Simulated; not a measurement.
The cell below belongs to a search over invented structures; it isn't taken from experiment.

Input and command of a plane-wave DFT calculation:

```yaml
crystal:
  lattice:
    - [-3.0536746022, 3.0536746022, 6.039045721]
    - [3.0536746022, -3.0536746022, 6.039045721]
    - [3.0536746022, 3.0536746022, -6.039045721]
  atoms:
    - { symbol: Zn, position: [0.0, 0.0, 0.0] }
    - { symbol: In, position: [0.25, 0.75, 0.5] }
    - { symbol: In, position: [0.75, 0.25, 0.5] }
    - { symbol: Te, position: [0.3730810455, 0.8363948674, 0.0] }
    - { symbol: Te, position: [0.8363948674, 0.3730810455, 0.0] }
    - { symbol: Te, position: [0.1636051326, 0.1636051326, 0.5366861782] }
    - { symbol: Te, position: [0.6269189545, 0.6269189545, 0.4633138218] }
basis:
  ecutwfc: 420
kpoints:
  mp_grid: { grid: [8, 8, 8] }
hamiltonian:
  xc: pbe
scf:
  occupations: { method: gaussian, width: 0.02 }
output:
  forces: true
  stress: true
  eigenvalues: true
relax:
  adjacent_minimum: "off"
  f_tol: 0.01
  max_steps: 30
  cell: { stress_tol: 0.1, fix: [volume] }
```

```bash
dft run input.yaml --threads 1 --pin off --max-ram 2560MiB --backend cpu --events-out ev --progress --plain --runs-dir out
```

Processor: Intel(R) Xeon(R) 6975P-C (Granite Rapids), 1 thread, on a host shared with other jobs.

**Question.** How long does it run, and how much memory does it take?

**Answer.** About 2.6 min, peak memory 0.93 GiB. It solves 62 bands at 59 k points (after reduction by symmetry) with about 4397 plane waves, in 27 SCF iterations over 4 ionic steps.
